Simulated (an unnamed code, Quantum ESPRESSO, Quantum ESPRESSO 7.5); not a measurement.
## Charging Co(0001), 4 layers, one monolayer of Cl on fcc sites

How does the Fermi level of Co(0001), 4 layers, one monolayer of Cl on fcc sites move as charge is added against a counter-electrode?

Method: plane-wave DFT, PBE, GBRV ultrasoft pseudopotentials (geometry by the unnamed code with PAW datasets; geometry under PBE), in Quantum ESPRESSO 7.5.

### Step 1. Starting point

The cell holds 5 atoms: 4 Co and 1 Cl. Its edges and angles: a = 2.510 Å, b = 2.510 Å, c = 24.107 Å, α = 90.0°, β = 90.0°, γ = 60.0°. It derives from Co. Vacuum lies along c.

### Step 2. Geometry from the unnamed code

A relaxation in the unnamed code fixes the structure of this slab for the runs on it.

input.yaml reads:

```yaml
crystal:
  lattice:
    - [2.51, 0.0, 0.0]
    - [1.255, 2.1737237635, 0.0]
    - [0.0, 0.0, 24.10683]
  atoms:
    - { symbol: Co, position: [0.6666666667, 0.6666666667, 0.3235597546], spin: 1.7 }
    - { symbol: Co, position: [0.0, 0.0, 0.408000969], spin: 1.7 }
    - { symbol: Co, position: [0.6666666667, 0.6666666667, 0.4924421834], spin: 1.7 }
    - { symbol: Co, position: [0.0, 0.0, 0.5768833978], spin: 1.7 }
    - { symbol: Cl, position: [0.3333333333, 0.3333333333, 0.649900787] }
magnetization:
  spin_polarized: true
kpoints:
  mp_grid: { grid: [12, 12, 1] }
hamiltonian:
  xc: pbe
scf:
  occupations: { method: fermi_dirac, width: 0.1 }
  convergence: { dr2_threshold: 1.0e-08 }
efield:
  axis: 3
  dipole_correction: true
  ramp_position: 0.97
  ramp_width: 0.04
relax:
  f_tol: 0.01
  constraints: [{ sites: [0, 1] }]
output:
  write_potential: true
  write_density: true
  volumetric_format: npy
```

The run is started by

```bash
> dft run input.yaml --threads 4 --pin off --max-ram 8192MiB --backend cpu --events-out ev --progress --plain --runs-dir out
```

Numbers of over 12 decimals in the logs are rounded to 6 here.

Output:

```text
Engine: dft, aarch64-unknown-linux-gnu
Pseudopotentials: kind: paw
Pseudopotential: Co, paw, valence charge 17, recommended cutoff 420 eV (normal), Co.paw
Pseudopotential: Cl, paw, valence charge 7, recommended cutoff 420 eV (normal), Cl.paw
Functional definition: PBE
  parameter kappa = 0.804
  parameter beta = 0.066725
  exchange = pbe_x(kappa = kappa, mu = beta*pi^2/3)
  correlation = pbe_c(beta = beta)
Crystal: 5 atoms, lattice volume = 131.528 Å³
Basis set: ecut = 420 eV, 2559 PW (Γ), exchange–correlation on 36×36×324 points (8 copies of the dense FFT grid, shifted against one another)
Bands: 50, of which v1, the nominal top of the filled ones, is band 38 counted from 1 (37 counted from 0)
Symmetry: 6 space group operations
k-points: 19 of 144 (time reversal used)
Non-local potential: Co, projectors of the file, l = 0: 3, l = 1: 2, l = 2: 3, l = 3: 1
Non-local potential: Cl, projectors of the file, l = 0: 2, l = 1: 2, l = 2: 2
PAW form: soft (Blöchl's): semilocal exchange-correlation on the pseudo side does not see the compensation charge
PAW one-centre angular grid: Co, 590 points (default); XC on 64 Gauss nodes
PAW one-centre angular grid: Cl, 110 points (default); XC on 64 Gauss nodes
Initial density: superposition of atomic densities (neutral atoms: chi_scale 0, normalization atom)
Starting moments: Σ|m| = 6.8 μB on 4 of 5 sites
Initial wavefunctions: pseudopotential atomic-orbital guess
Functional: x = pbe(κ = 0.804, μ = 0.219515), c = pbe(β = 0.066725)
SCF iter   1: F=—  HF=-21579.457373 eV  |F-HF|=—  |Δ(HF+E_count)|=         —  Δρ=4.15e-2 (↑1.72e-2 ↓4.15e-2)  dr2=3.73e1  dr2_m=4.30e-1  M=6.528 μB ∫|m|=6.806 μB  β_m=1.00  ethr=3.10e-3  p=-0.000 e·Å  D=-8.90e-6 V/Å  ΔV_dip=0.00 eV  dr2_dipole=1.29e1  V_vac-E_F(+/−)=6.83/6.83 eV  ⟨swp⟩=11.4  Hψ=10079  notcnv=0  defer=49
Mixer restart at iter 1: flushing history
efield: sawtooth ramp at fractional position 0.9700 (set: `efield.ramp_position`, or a place that a band, a saddle search or an elastic batch's reference lends), width 0.0400; the density the first Hamiltonian is built on has a dipole p = -0.000 e·Å; the dipole correction subtracts the counter field D = -8.90e-6 V/Å, which shifts the + side's vacuum level by +0.00 eV against the − side's; the planar-averaged density in the ramp window peaks in size at 9.3e-6 e/Å³
preconditioner: auto → LDOS  [metal: Δε(μ)=0.032 eV  Ē_g=8.319 eV  σ=0.100 eV  W_gap=0.08  n_scr=18 (ndim 8)  ℏωp=21.2 eV  f_vac=0.538  D(μ)=5.11/eV (n_scr^D=20)]
spin=Collinear: LDOS preconditioning applied to the charge; magnetization (m = ρ↑ − ρ↓) channel mixes plain (no charge-response kernel on spin).
SCF iter   2: F=—  HF=-21578.503828 eV  |F-HF|=—  |Δ(HF+E_count)|=   9.54e-1  Δρ=2.07e-2 (↑2.07e-2 ↓1.11e-2)  dr2=8.19e0  dr2_m=8.31e-2  M=6.646 μB ∫|m|=7.142 μB  β_m=0.34  ethr=3.10e-3  p=0.021 e·Å  D=2.85e-2 V/Å  ΔV_dip=-0.69 eV  dr2_dipole=3.12e0  V_vac-E_F(+/−)=5.47/6.16 eV  ⟨swp⟩=3.0  Hψ=3363  notcnv=0  defer=79
density mixer auto → msr1: a metal under ldos (density of states about μ 2.81 of a free-electron gas's, 18 screened modes)
SCF iter   3: F=—  HF=-21580.449502 eV  |F-HF|=—  |Δ(HF+E_count)|=    1.95e0  Δρ=5.18e-3 (↑5.18e-3 ↓4.75e-3)  dr2=8.95e-1  dr2_m=1.09e-2  M=6.736 μB ∫|m|=7.332 μB  β_m=0.37  ethr=3.10e-3  p=0.034 e·Å  D=4.74e-2 V/Å  ΔV_dip=-1.14 eV  dr2_dipole=3.50e-1  V_vac-E_F(+/−)=4.51/5.65 eV  ⟨swp⟩=3.1  Hψ=3054  notcnv=0  defer=84
SCF iter   4: F=—  HF=-21581.371994 eV  |F-HF|=—  |Δ(HF+E_count)|=   9.22e-1  Δρ=4.32e-3 (↑4.32e-3 ↓3.95e-3)  dr2=6.49e-2  dr2_m=1.09e-2  M=6.821 μB ∫|m|=7.457 μB  β_m=0.61  ethr=1.19e-3  p=0.041 e·Å  D=5.60e-2 V/Å  ΔV_dip=-1.35 eV  dr2_dipole=1.26e-2  V_vac-E_F(+/−)=3.96/5.31 eV  ⟨swp⟩=2.7  Hψ=2597  notcnv=0  defer=82
SCF iter   5: F=—  HF=-21581.719664 eV  |F-HF|=—  |Δ(HF+E_count)|=         —  Δρ=3.79e-3 (↑1.70e-3 ↓3.79e-3)  dr2=2.81e-2  dr2_m=7.01e-3  M=6.853 μB ∫|m|=7.473 μB  β_m=0.61  ethr=8.66e-5  p=0.035 e·Å  D=4.86e-2 V/Å  ΔV_dip=-1.17 eV  dr2_dipole=9.03e-3  V_vac-E_F(+/−)=3.89/5.06 eV  ⟨swp⟩=3.0  Hψ=4155  notcnv=0  defer=88
SCF iter   6: F=—  HF=-21581.733066 eV  |F-HF|=—  |Δ(HF+E_count)|=   1.34e-2  Δρ=1.33e-3 (↑1.33e-3 ↓5.88e-4)  dr2=1.13e-2  dr2_m=9.11e-4  M=6.839 μB ∫|m|=7.455 μB  β_m=0.67  ethr=3.74e-5  p=0.033 e·Å  D=4.58e-2 V/Å  ΔV_dip=-1.10 eV  dr2_dipole=5.95e-3  V_vac-E_F(+/−)=3.93/5.03 eV  ⟨swp⟩=2.3  Hψ=3041  notcnv=0  defer=88
SCF iter   7: F=—  HF=-21581.733102 eV  |F-HF|=—  |Δ(HF+E_count)|=   3.53e-5  Δρ=1.10e-3 (↑1.10e-3 ↓9.69e-4)  dr2=4.49e-3  dr2_m=1.54e-4  M=6.833 μB ∫|m|=7.456 μB  β_m=0.53  ethr=1.50e-5  p=0.032 e·Å  D=4.35e-2 V/Å  ΔV_dip=-1.05 eV  dr2_dipole=1.03e-4  V_vac-E_F(+/−)=3.94/4.99 eV  ⟨swp⟩=2.0  Hψ=2975  notcnv=0  defer=88
SCF iter   8: F=—  HF=-21581.733032 eV  |F-HF|=—  |Δ(HF+E_count)|=   7.01e-5  Δρ=2.80e-4 (↑2.80e-4 ↓1.81e-4)  dr2=1.23e-4  dr2_m=3.05e-5  M=6.830 μB ∫|m|=7.454 μB  β_m=0.51  ethr=5.99e-6  p=0.031 e·Å  D=4.27e-2 V/Å  ΔV_dip=-1.03 eV  dr2_dipole=2.47e-6  V_vac-E_F(+/−)=3.96/4.98 eV  ⟨swp⟩=2.7  Hψ=3291  notcnv=0  defer=88
SCF iter   9: F=—  HF=-21581.733230 eV  |F-HF|=—  |Δ(HF+E_count)|=   1.98e-4  Δρ=1.06e-4 (↑1.06e-4 ↓9.39e-5)  dr2=1.87e-5  dr2_m=5.92e-6  M=6.828 μB ∫|m|=7.454 μB  β_m=0.51  ethr=1.64e-7  p=0.031 e·Å  D=4.23e-2 V/Å  ΔV_dip=-1.02 eV  dr2_dipole=2.95e-7  V_vac-E_F(+/−)=3.96/4.97 eV  ⟨swp⟩=2.9  Hψ=3796  notcnv=0  defer=88
SCF iter  10: F=—  HF=-21581.733249 eV  |F-HF|=—  |Δ(HF+E_count)|=   1.95e-5  Δρ=3.15e-5 (↑2.32e-5 ↓3.15e-5)  dr2=2.40e-6  dr2_m=4.93e-7  M=6.828 μB ∫|m|=7.455 μB  β_m=0.53  ethr=2.49e-8  p=0.031 e·Å  D=4.20e-2 V/Å  ΔV_dip=-1.01 eV  dr2_dipole=2.41e-7  V_vac-E_F(+/−)=3.96/4.97 eV  ⟨swp⟩=2.4  Hψ=3133  notcnv=0  defer=88
SCF iter  11: F=—  HF=-21581.733249 eV  |F-HF|=—  |Δ(HF+E_count)|=   3.13e-7  Δρ=1.81e-5 (↑1.36e-5 ↓1.81e-5)  dr2=5.92e-7  dr2_m=1.48e-7  M=6.827 μB ∫|m|=7.456 μB  β_m=0.60  ethr=3.20e-9  p=0.030 e·Å  D=4.19e-2 V/Å  ΔV_dip=-1.01 eV  dr2_dipole=1.18e-7  V_vac-E_F(+/−)=3.96/4.97 eV  ⟨swp⟩=2.7  Hψ=3623  notcnv=0  defer=88
SCF iter  12: F=—  HF=-21581.733250 eV  |F-HF|=—  |Δ(HF+E_count)|=   1.63e-6  Δρ=1.16e-5 (↑5.02e-6 ↓1.16e-5)  dr2=1.31e-7  dr2_m=5.08e-8  M=6.827 μB ∫|m|=7.456 μB  β_m=0.79  ethr=7.90e-10  p=0.030 e·Å  D=4.19e-2 V/Å  ΔV_dip=-1.01 eV  dr2_dipole=6.83e-9  V_vac-E_F(+/−)=3.96/4.97 eV  ⟨swp⟩=2.4  Hψ=3021  notcnv=0  defer=88
[...]
SCF iter   1: F=—  HF=-21581.855787 eV  |F-HF|=—  |Δ(HF+E_count)|=         —  Δρ=1.65e-4 (↑1.65e-4 ↓1.62e-4)  dr2=5.20e-5  dr2_m=2.68e-5  M=6.795 μB ∫|m|=7.446 μB  β_m=1.00  ethr=9.04e-7  p=0.017 e·Å  D=2.31e-2 V/Å  ΔV_dip=-0.56 eV  dr2_dipole=7.18e-6  V_vac-E_F(+/−)=4.41/4.97 eV  ⟨swp⟩=2.4  Hψ=3599  notcnv=0  defer=90
efield: sawtooth ramp at fractional position 0.9700 (set: `efield.ramp_position`, or a place that a band, a saddle search or an elastic batch's reference lends), width 0.0400; the density the first Hamiltonian is built on has a dipole p = 0.017 e·Å; the dipole correction subtracts the counter field D = 2.31e-2 V/Å, which shifts the + side's vacuum level by -0.56 eV against the − side's; the planar-averaged density in the ramp window peaks in size at 3.1e-6 e/Å³
preconditioner: auto → LDOS  [metal: Δε(μ)=0.013 eV  Ē_g=8.013 eV  σ=0.100 eV  W_gap=0.03  n_scr=14 (ndim 8)  ℏωp=21.2 eV  f_vac=0.536  D(μ)=4.32/eV (n_scr^D=18)]
spin=Collinear: LDOS preconditioning applied to the charge; magnetization (m = ρ↑ − ρ↓) channel mixes plain (no charge-response kernel on spin).
SCF iter   2: F=—  HF=-21581.855786 eV  |F-HF|=—  |Δ(HF+E_count)|=   1.55e-6  Δρ=3.42e-5 (↑3.42e-5 ↓3.30e-5)  dr2=1.46e-5  dr2_m=1.16e-7  M=6.795 μB ∫|m|=7.446 μB  β_m=0.31  ethr=6.93e-8  p=0.017 e·Å  D=2.31e-2 V/Å  ΔV_dip=-0.56 eV  dr2_dipole=4.48e-6  V_vac-E_F(+/−)=4.41/4.97 eV  ⟨swp⟩=2.0  Hψ=2885  notcnv=0  defer=90
density mixer auto → msr1: a metal under ldos (density of states about μ 2.56 of a free-electron gas's, 18 screened modes)
SCF iter   3: F=—  HF=-21581.855786 eV  |F-HF|=—  |Δ(HF+E_count)|=   7.67e-8  Δρ=2.76e-5 (↑2.76e-5 ↓2.01e-5)  dr2=4.82e-6  dr2_m=2.11e-7  M=6.795 μB ∫|m|=7.446 μB  β_m=0.48  ethr=1.94e-8  p=0.017 e·Å  D=2.31e-2 V/Å  ΔV_dip=-0.56 eV  dr2_dipole=1.01e-6  V_vac-E_F(+/−)=4.41/4.97 eV  ⟨swp⟩=1.5  Hψ=2006  notcnv=0  defer=90
SCF iter   4: F=—  HF=-21581.855787 eV  |F-HF|=—  |Δ(HF+E_count)|=   9.36e-7  Δρ=1.40e-5 (↑1.40e-5 ↓1.38e-5)  dr2=1.38e-6  dr2_m=1.74e-7  M=6.795 μB ∫|m|=7.446 μB  β_m=0.59  ethr=6.43e-9  p=0.017 e·Å  D=2.31e-2 V/Å  ΔV_dip=-0.56 eV  dr2_dipole=2.01e-8  V_vac-E_F(+/−)=4.41/4.97 eV  ⟨swp⟩=2.0  Hψ=2613  notcnv=0  defer=90
SCF iter   5: F=—  HF=-21581.855787 eV  |F-HF|=—  |Δ(HF+E_count)|=   6.84e-7  Δρ=1.96e-5 (↑1.96e-5 ↓6.15e-6)  dr2=2.99e-7  dr2_m=1.66e-7  M=6.796 μB ∫|m|=7.446 μB  β_m=0.59  ethr=1.85e-9  p=0.017 e·Å  D=2.31e-2 V/Å  ΔV_dip=-0.56 eV  dr2_dipole=4.30e-8  V_vac-E_F(+/−)=4.41/4.96 eV  ⟨swp⟩=2.0  Hψ=2916  notcnv=0  defer=90
SCF iter   6: F=—  HF=-21581.855788 eV  |F-HF|=—  |Δ(HF+E_count)|=   2.77e-7  Δρ=4.12e-6 (↑4.12e-6 ↓3.11e-6)  dr2=8.65e-8  dr2_m=1.15e-8  M=6.796 μB ∫|m|=7.446 μB  β_m=0.71  ethr=3.99e-10  p=0.017 e·Å  D=2.31e-2 V/Å  ΔV_dip=-0.56 eV  dr2_dipole=1.68e-8  V_vac-E_F(+/−)=4.41/4.96 eV  ⟨swp⟩=2.3  Hψ=2871  notcnv=0  defer=90
SCF iter   7: F=—  HF=-21581.855788 eV  |F-HF|=—  |Δ(HF+E_count)|=   1.61e-8  Δρ=2.75e-6 (↑2.75e-6 ↓1.80e-6)  dr2=2.85e-8  dr2_m=1.64e-9  M=6.796 μB ∫|m|=7.446 μB  β_m=0.57  ethr=1.15e-10  p=0.017 e·Å  D=2.31e-2 V/Å  ΔV_dip=-0.56 eV  dr2_dipole=6.77e-10  V_vac-E_F(+/−)=4.41/4.96 eV  ⟨swp⟩=2.1  Hψ=2767  notcnv=0  defer=90
SCF iter   8: F=—  HF=-21581.855788 eV  |F-HF|=—  |Δ(HF+E_count)|=   4.05e-9  Δρ=9.25e-7 (↑9.25e-7 ↓7.26e-7)  dr2=4.53e-9  dr2_m=4.70e-10  M=6.796 μB ∫|m|=7.446 μB  β_m=0.60  ethr=3.80e-11  p=0.017 e·Å  D=2.31e-2 V/Å  ΔV_dip=-0.56 eV  dr2_dipole=6.73e-14  V_vac-E_F(+/−)=4.41/4.96 eV  ⟨swp⟩=2.1  Hψ=2753  notcnv=0  defer=90
SCF iter   9: F=-21581.855788 eV  HF=-21581.855788 eV  |F-HF|=1.08e-9  |Δ(HF+E_count)|=   3.66e-9  Δρ=9.17e-7 (↑4.75e-7 ↓9.17e-7)  dr2=2.47e-9  dr2_m=1.83e-10  M=6.796 μB ∫|m|=7.446 μB  ethr=6.04e-12  p=0.017 e·Å  D=2.31e-2 V/Å  ΔV_dip=-0.56 eV  dr2_dipole=7.52e-11  V_vac-E_F(+/−)=4.41/4.96 eV  ⟨swp⟩=6.7  Hψ=11246  notcnv=0
SCF 6 converged in 9 iterations: F = -21581.855788 eV  dr2 = 2.47e-9
relax step   6: F+E_penalty+E_count = -21581.85578764 eV  Δ(F+E_penalty+E_count) = -2.170e-5 eV  max|allowed force component| = 2.445e-4 eV/Å  Δτ_max = 0.0026 Å  (9 SCF iters, accepted)
NSCF: frozen V_eff on 19 k-points
the band table was solved once a step of the walk had ended and its energy, with any forces and stress, was formed, with the checks that follow a solve (9971 applications of the Hamiltonian). They found nothing against the state; the energy, forces and stress were not computed again (output.eigenvalues in the input reference)
WARN: The output density's exchange-correlation potential varies sharply where the density is thin. Do not read a vacuum level from v_tot or v_xc, or from such a field of the output density. On a cell that repeats whose density bears no net charge and no dipole along the vacuum's axis use v_es (v_loc + v_h of the components); under efield.dipole_correction with no amplitude use v_es + v_field, which holds any externa [...]
SCF converged after 9 iterations
Magnetization: 6.7957 μB (40.8978 up, 34.1022 down)
Absolute magnetization: 7.4486 μB (∫|ρ↑−ρ↓|, with the PAW one-centre terms)
Spin contamination: 0.1563 ħ² per cell (⟨S²⟩ above its minimum at these occupations)
Per-site moments (μB) at R_I (Å): [(1.805963, 1.030734), (1.755291, 1.027256), (1.697965, 1.009153), (1.744640, 1.009153), (0.057562, 1.035375)]
Free energy (F): -21581.855788 eV
Harris-Foulkes:  -21581.855788 eV  (|F-HF|=1.08e-9)
Internal energy: -21581.708231 eV  (E = F + TS)
E sigma→0 (E₀):  -21581.782009 eV
Entropy (-TS):   -0.147557 eV (-29.511 meV/atom)
Fermi energy:    4.779914 eV
Dipole field:    D = 0.023089 V/Å  (p = 0.016783 e·Å, saw-weighted, corrected)
Work function:   Φ+ = 4.4078 eV   Φ− = 4.9644 eV
Levels:          The Fermi level and band energies are counted from a zero that moves with the ramp; work functions are not
--- Per-component energies (eV) ---
  E_band       = -1944.664065
  E_kinetic    = 1977.424728
  E_local      = -158102.862011  (includes V_loc(G=0)·N_el)
  E_nonlocal   = 1853.514572
  E_hartree    = 77612.943476
  E_xc         = -742.179263
  E_vxc        = -941.505956  (∫ρ·V_xc dr)
  E_paw        = -6723.978546  (= ΣΔE_a)
  E_vpaw       = -1958.004761  (= ΣTr[D̂ρ^β])
  E_aug_tail   = 0.000389  (compensation charges beyond the density's cutoff)
  E_efield     = 0.000194  (sawtooth field / dipole correction)
  E_vefield    = 0.880079  (∫n·V_field dr)
  E_ewald      = 62543.428231
  E_smearing   = -0.147557  (= −TS)
  E_closure    = 0.000000  (closes the sum)
  Σ components = -21581.855788   (vs F -21581.855788, Δ=0.00e0)
--- Forces (eV/Å), atoms counted from 1 ---
  atom   1  Co     0.00000000     0.00000000     0.48866163
  atom   2  Co    -0.00000000     0.00000000    -0.48924196
  atom   3  Co     0.00000000    -0.00000000     0.00011950
  atom   4  Co    -0.00000000    -0.00000000     0.00020312
  atom   5  Cl    -0.00000000    -0.00000000     0.00024446
  max |Σ_I F_I| component: 1.33e-5 eV/Å
--- Band table (eV; the first three rows and the last of 38) ---
  k-point 0 ↑: bands = [... 34 lower, 2.9455, 3.2822, 3.2822, 3.6468, 3.6468, 3.8237, 3.8237, 4.4617, ... 8 higher]
  k-point 1 ↑: bands = [... 34 lower, 2.9044, 3.1800, 3.2581, 3.4362, 3.6425, 3.8428, 3.9638, 5.1697, ... 8 higher]
  k-point 2 ↑: bands = [... 34 lower, 2.9251, 2.9485, 3.2254, 3.4145, 3.6305, 3.7918, 3.8813, 4.5068, ... 8 higher]
  k-point 18 ↓: bands = [... 34 lower, 5.0946, 5.3718, 5.5536, 5.7105, 5.7455, 5.8180, 10.4158, 10.5503, ... 8 higher]
--- Relaxed structure (6 steps of the walk, 6 accepted, 0 SCFs on fresh bases) ---
  F+E_penalty+E_count = -21581.85578764 eV   max|allowed force component| = 2.445e-4 eV/Å
  atoms:
    - { symbol: Co, position: [0.666667, 0.666667, 0.3235597546] }
    - { symbol: Co, position: [-1.850371707762447e-17, -1.850371707762447e-17, 0.408000969] }
    - { symbol: Co, position: [0.666667, 0.666667, 0.492013] }
    - { symbol: Co, position: [-2.2330674200627196e-17, -1.850371707762447e-17, 0.573775] }
    - { symbol: Cl, position: [0.333333, 0.333333, 0.659231] }
```

Wall time 91 s (4 threads of Arm Neoverse N1, shared host); peak memory 0.58 GiB; 5.8 min of CPU time.

The steps of the relaxation:

```csv
step,energy less that of the first step (eV),largest force component (eV/Å)
1,0.0000,1.1517
2,-0.0386,0.9002
3,-0.1084,0.2677
4,-0.1225,0.0234
5,-0.1225,0.0143
6,-0.1225,0.0002
```

Forces are held to the 6 operations that the run works with; a distortion that breaks them can't arise in this run.

The atoms that moved most (Å):

```csv
atom,dx,dy,dz,length
Cl5,0.000,0.000,0.225,0.225
Co4,0.000,0.000,-0.075,0.075
Co3,0.000,0.000,-0.010,0.010
```

The relaxed structure:

```xyz
5
Lattice="2.5100 0.0000 0.0000 1.2550 2.1737 0.0000 0.0000 0.0000 24.1068" Properties=species:S:1:pos:R:3
Co    2.5100    1.4491    7.8000
Co    0.0000    0.0000    9.8356
Co    2.5100    1.4491   11.8609
Co    0.0000    0.0000   13.8319
Cl    1.2550    0.7246   15.8920
```

The relaxation lowers the energy by 25 meV an atom. Held were the atoms numbered 1 and 2; the forces quoted are those on the free ones.

Numbers from this step:

```
free energy                     : -21581.8558 eV
energy at zero smearing         : -21581.7820 eV
smearing term TS                : 0.1476 eV
Fermi energy                    : 4.780 eV
magnetization                   : 6.796 μB
absolute magnetization          : 7.449 μB
site moments                    : 1.806, 1.755, 1.698, 1.745, 0.05756 μB
symmetry operations             : 6
work function of the upper face : 4.408 eV
work function of the lower face : 4.964 eV
dipole along the normal         : 0.01678 e·Å
```

(Continued in part 2 of 7.)

[Logs are printed without paths, hosts, clocks, repeated set-up lines and the standing remarks that a program may print on its own settings, such as how far it seeks lower states.]

[Hosts, paths, dates, database ids (printed as entryN), source tags and the programs' standing remarks are cut or masked in the printed files.]

[Maps of the electrostatic potential energy from the unnamed code leave out the sawtooth potential of an applied field or a dipole correction, so their vacuum need not be flat; planar profiles and work functions include it.]
